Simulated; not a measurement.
Input

```yaml
crystal:
  lattice:
    - [3.4883259033, 0.0, 0.0]
    - [-1.7441629516, 3.0209788489, 0.0]
    - [0.0, 0.0, 11.1443097303]
  atoms:
    - { symbol: "Y", position: [0.0, 0.0, 1.0] }
    - { symbol: "Y", position: [0.0, 1.0, 0.5] }
    - { symbol: "Y", position: [0.3333333333, 0.6666666667, 0.25] }
    - { symbol: "Y", position: [0.6666666667, 0.3333333333, 0.75] }
hamiltonian:
  xc: r2scan
  pseudopotentials:
    kind: paw
    paw:
      "Y": "pseudopotentials/Y.paw"
basis:
  ecutwfc: 500
  fft_grid_basis: typed
kpoints:
  mp_grid: { grid: [11, 11, 3], shift: [0, 0, 0] }
magnetization:
  spin_polarized: false
scf:
  occupations: { method: fermi_dirac, width: 0.1 }
  lower_state_search: "off"
output:
  stress: true
  write_density: true
  write_potential: true
  elf: true
  volumetric_format: npy
```

Output

```
Engine: dft, x86_64-unknown-linux-gnu
Pseudopotentials: kind: paw
Pseudopotential: Y, paw, valence charge 11, recommended cutoff 500 eV (meta_gga) 
Functional definition: r2SCAN
  parameter k0 = 0.174
  parameter k1 = 0.065
  parameter a1 = 4.9479
  exchange = r2scan_x(k0 = k0, k1 = k1, a1 = a1)
  correlation = r2scan_c
Crystal: 4 atoms, lattice volume = 117.441 Å³
Basis set: ecut = 500 eV, 2969 PW (Γ), exchange–correlation on 108×108×360 points (64 copies of the dense FFT grid, shifted against one another)
Bands: 27, of which v1, the nominal top of the filled ones, is band 22 counted from 1 (21 counted from 0)
Symmetry: 24 space group operations
Space group: P63/mmc (ITA 194), of the structure as read, at distance tolerance 4.9e-5 Å
k-points: 32 of 363
Non-local potential: Y, projectors of the file, l = 0: 3, l = 1: 2, l = 2: 2, l = 3: 1
PAW form: soft (Blöchl's): semilocal exchange-correlation on the pseudo side does not see the compensation charge
PAW frozen core: Y, regenerated for the run's functional (the file was generated under x = pbe(κ = 0.804, μ = 0.2195149727645171), c = pbe(β = 0.06672455060314922))
PAW one-centre angular grid: Y, 590 points (default); XC on 160 Gauss nodes
Initial density: superposition of atomic densities (neutral atoms: chi_scale 0, normalization atom), corrected by the library's trained network
Initial wavefunctions: pseudopotential atomic-orbital guess
Functional: x = r2scan, c = r2scan; τ floored in thin density (d = 2e-4 eV/Å³)
SCF iter   1: F=-15438.572059 eV  HF=-15438.447166 eV  |F-HF|=1.25e-1  |Δ(HF+E_count)|=         —  Δρ=4.50e-3  dr2=1.55e-2  dr2_τ=9.33e-3  ethr=1.77e-3  ⟨swp⟩=4.8  Hψ=3550  notcnv=0
SCF iter   2: F=-15438.587429 eV  HF=-15438.585890 eV  |F-HF|=1.54e-3  |Δ(HF+E_count)|=   1.39e-1  Δρ=3.03e-3  dr2=8.33e-3  dr2_τ=1.97e-4  ethr=3.53e-5  ⟨swp⟩=2.0  Hψ=2109  notcnv=0
SCF iter   3: F=-15438.588941 eV  HF=-15438.588560 eV  |F-HF|=3.81e-4  |Δ(HF+E_count)|=   2.67e-3  Δρ=4.05e-4  dr2=1.84e-4  dr2_τ=9.10e-5  ethr=1.89e-5  ⟨swp⟩=2.1  Hψ=1543  notcnv=0
SCF iter   4: F=-15438.588998 eV  HF=-15438.589004 eV  |F-HF|=6.29e-6  |Δ(HF+E_count)|=   4.44e-4  Δρ=1.62e-4  dr2=2.99e-5  dr2_τ=1.35e-6  ethr=4.18e-7  ⟨swp⟩=2.0  Hψ=1721  notcnv=0
SCF iter   5: F=-15438.589001 eV  HF=-15438.589000 eV  |F-HF|=8.62e-7  |Δ(HF+E_count)|=   3.78e-6  Δρ=1.75e-5  dr2=2.23e-7  dr2_τ=8.28e-8  ethr=6.80e-8  ⟨swp⟩=2.9  Hψ=1523  notcnv=0
SCF iter   6: F=-15438.589001 eV  HF=-15438.589001 eV  |F-HF|=8.38e-9  |Δ(HF+E_count)|=   9.64e-7  Δρ=5.54e-6  dr2=4.51e-8  dr2_τ=4.02e-9  ethr=2.27e-10  ⟨swp⟩=9.1  Hψ=5624  notcnv=0
SCF 1 converged in 6 iterations: F = -15438.589001 eV  dr2 = 4.51e-8
SCF converged after 6 iterations
Free energy (F): -15438.589001 eV
Harris-Foulkes:  -15438.589001 eV  (|F-HF|=8.38e-9)
Internal energy: -15438.412614 eV  (E = F + TS)
E sigma→0 (E₀):  -15438.500808 eV
Entropy (-TS):   -0.176387 eV (-44.097 meV/atom)
Fermi energy:    10.741438 eV
--- Per-component energies (eV) ---
  E_band       = -451.911934
  E_kinetic    = 1225.606435
  E_local      = -2286.318385  (includes V_loc(G=0)·N_el)
  E_nonlocal   = 201.171071
  E_hartree    = 723.970411
  E_xc         = -672.739230
  E_vxc        = -889.856507  (∫ρ·V_xc dr)
  E_paw        = -11367.255471  (= ΣΔE_a)
  E_vpaw       = -199.273335  (= ΣTr[D̂ρ^β])
  E_aug_tail   = 0.000013  (compensation charges beyond the density's cutoff)
  E_vtau       = 48.818048  (kinetic-family band-sum trace: ∫τ·v_τ [+ j·A + Jᵃ·Aᵃ] dr)
  E_ewald      = -3262.231644
  E_core_change = -0.615814  (= ΣΔE_core)
  E_smearing   = -0.176387  (= −TS)
  E_closure    = -0.000000  (closes the sum)
  Σ components = -15438.589001   (vs F -15438.589001, Δ=0.00e0)
--- Stress (GPa, compression-positive) ---
        5.701719       0.000000      -0.000000
       -0.000000       5.701719       0.000000
       -0.000000       0.000000       5.870579
  P = ⅓ Tr σ = 5.7580 GPa (57.580 kbar)
--- Band table (eV; the first three rows and the last of 32) ---
  k-point 0: bands = ["-33.1854", "-33.1280", "-33.1236", "-33.0654", "-12.9881", "-12.5770", "-12.5611", "-12.2514", "-12.2514", "-12.1947", "-12.1947", "-12.1923", "-12.1923", "-12.1348", "-12.1348", "-12.1182", "5.6419", "7.2382", "7.2600", "8.6321", "11.6726", "11.7479", "11.7526", "12.6299", "12.6299", "12.7136", "12.7136"]
  k-point 1: bands = ["-33.1774", "-33.1558", "-33.0957", "-33.0735", "-12.9336", "-12.7822", "-12.3480", "-12.2437", "-12.2437", "-12.2226", "-12.2226", "-12.1808", "-12.1642", "-12.1642", "-12.1427", "-12.1427", "5.8499", "6.4311", "8.0451", "8.5124", "11.4434", "11.5829", "12.2638", "12.7087", "12.7087", "12.7809", "12.7809"]
  k-point 2: bands = ["-33.1780", "-33.1227", "-33.1183", "-33.0623", "-12.9658", "-12.5851", "-12.5699", "-12.2993", "-12.2672", "-12.2278", "-12.2265", "-12.2057", "-12.2033", "-12.1844", "-12.1410", "-12.1271", "5.8514", "7.4175", "7.4386", "8.8321", "11.4940", "11.4945", "11.6756", "12.3356", "12.5068", "12.6875", "12.8003"]
  k-point 31: bands = ["-33.0566", "-33.0547", "-33.0470", "-33.0451", "-12.7975", "-12.7916", "-12.7496", "-12.7104", "-12.6223", "-12.6078", "-12.5502", "-12.5008", "-12.3917", "-12.3372", "-12.3131", "-12.2841", "9.7530", "9.8538", "9.9144", "10.0433", "10.2325", "10.3502", "10.4369", "10.5165", "11.4621", "11.4864", "11.7113"]
```

Launched by

```sh
dft run input.yaml --threads 1 --pin off --max-ram 3584MiB --backend cpu --events-out ev --progress --plain --runs-dir out
```

On 1 thread of Intel(R) Xeon(R) Platinum 8259CL CPU @ 2.50GHz (Skylake/Cascade Lake) (shared host) this took about 26 s of wall time and 26 s of CPU time.
